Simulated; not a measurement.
# RaS (Fm-3m, relaxed from a CuPt start): a single-point run

The task is a single-point run on RaS (Fm-3m, relaxed from a CuPt start). The structure is shown as the input types it.

Computed with an electronic-structure code (DFT PBE, scalar-relativistic, plane waves, PAW, unless a step's input says otherwise).

3 further runs of the same task are left out: 3 that didn't finish.

### 1 The structure to begin with

It takes space group Fm-3m (No. 225, cubic). Conventional cell: a = 6.626 Å, b = 6.626 Å, c = 6.626 Å, α = 90.00°, β = 90.00°, γ = 90.00°. Around Ra (site symmetry m-3m) lie 6 S at 3.31 Å. S (site symmetry m-3m) is surrounded by 6 Ra at 3.31 Å.

As a file:

```xyz
2
Lattice="2.3412 1.3517 3.8301 -2.3412 1.3517 3.8301 0.0000 -2.7034 3.8301" Properties=species:S:1:pos:R:3 pbc="T T T"
Ra    0.0000    0.0000    5.7452
S     0.0000    0.0000    0.0000
```

### 2 Input and run

Input file input.yaml:

```yaml
crystal:
  lattice:
    - [2.341206172805, 1.351696014194, 3.830132208599]
    - [-2.341206172805, 1.351696014194, 3.830132208599]
    - [0.0, -2.703392028097, 3.830132208702]
  atoms:
    - { symbol: Ra, position: [0.5, 0.5, 0.5] }
    - { symbol: S, position: [0.0, 0.0, 0.0] }
basis:
  ecutwfc: 30
  ecutrho_ratio: 5
kpoints:
  mp_grid: { grid: [6, 6, 6] }
hamiltonian:
  xc: pbe
scf:
  occupations: { method: gaussian, width: 0.05 }
  max_iter: 100
output:
  forces: true
  stress: true
```

Run with:

```
dft run input.yaml --threads 2 --pin off --max-ram 3072MiB --backend cpu --events-out ev --progress --plain --runs-dir out
```

**Question.** How will this run end, and is anything wrong with its input?

The run converged and reported no error, with warnings (cutoff below recommended). It gives a pressure of -1107 GPa, which is large.

Look at the input: basis.ecutwfc is 30. With so few plane waves the basis is incomplete by a wide margin. The potentials' recommended cutoff is 540 eV.

Run again and compare: set basis.ecutwfc to 600.

Run times: of two timed runs behind this (inputs of 2 atoms), the shorter needed 0.63 s of wall time and the longer 25 s, on 2 threads of AMD EPYC 7R43 (Zen 3). For example: PBE single point, 25 s. The hosts were shared with other jobs. The program was a development build.
